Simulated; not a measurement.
A crystal relaxed with r2SCAN in a plane-wave code has space group P-4m2 (No. 115) and a = 4.011 Å, c = 11.667 Å.

```csv
atom,site,x,y,z
B,2g,0.5000,0.0000,0.8939
Sb,1b,0.5000,0.5000,0.0000
Sb,2e,0.0000,0.0000,0.2144
Xx,2g,0.5000,0.0000,0.3582
Sb,1c,0.5000,0.5000,0.5000
```

r2SCAN gives an indirect gap of 0.41 eV, from Γ to Z; the least direct gap is 0.43 eV at Γ. HSE06 gives an indirect gap of 0.78 eV, from Γ to Z; the least direct gap is 0.85 eV at Γ. Meshes: r2SCAN 6×6×2, HSE06 4×4×2.

Question: Which element is Xx?
A. Al
B. Ga
C. Tl
D. In

Answer: A. Xx is Al: an ordered 8-atom cell of AlBSb₂ on the zincblende lattice (P-4m2). B is surrounded by 4 Sb at 2.36–2.37 Å; Sb is surrounded by 4 B at 2.36 Å; Sb is surrounded by 2 B at 2.37 Å and 2 Al at 2.61 Å; Al is surrounded by 4 Sb at 2.60–2.61 Å; Sb is surrounded by 4 Al at 2.60 Å.

The calculation is spin-unpolarised, and the structure need not be a phase that has been made.

No spin-orbit coupling is included; it can move band edges with weight on the heavy atoms by tenths of an eV.

The meshes of the hybrids are coarse, so their gaps aren't converged to the digits shown.

Timing: 6 timed runs behind this (inputs of 8 atoms) needed 8.9 to 93 s of wall time each (median 33 s), on 4 threads of Arm Neoverse V2. Of these: r2SCAN single point, 8.9 s; r2SCAN relaxation, 39 s; HSE06 single point, 90 s. Each time covers all that its run computed. The hosts were shared, and the program was a development build.
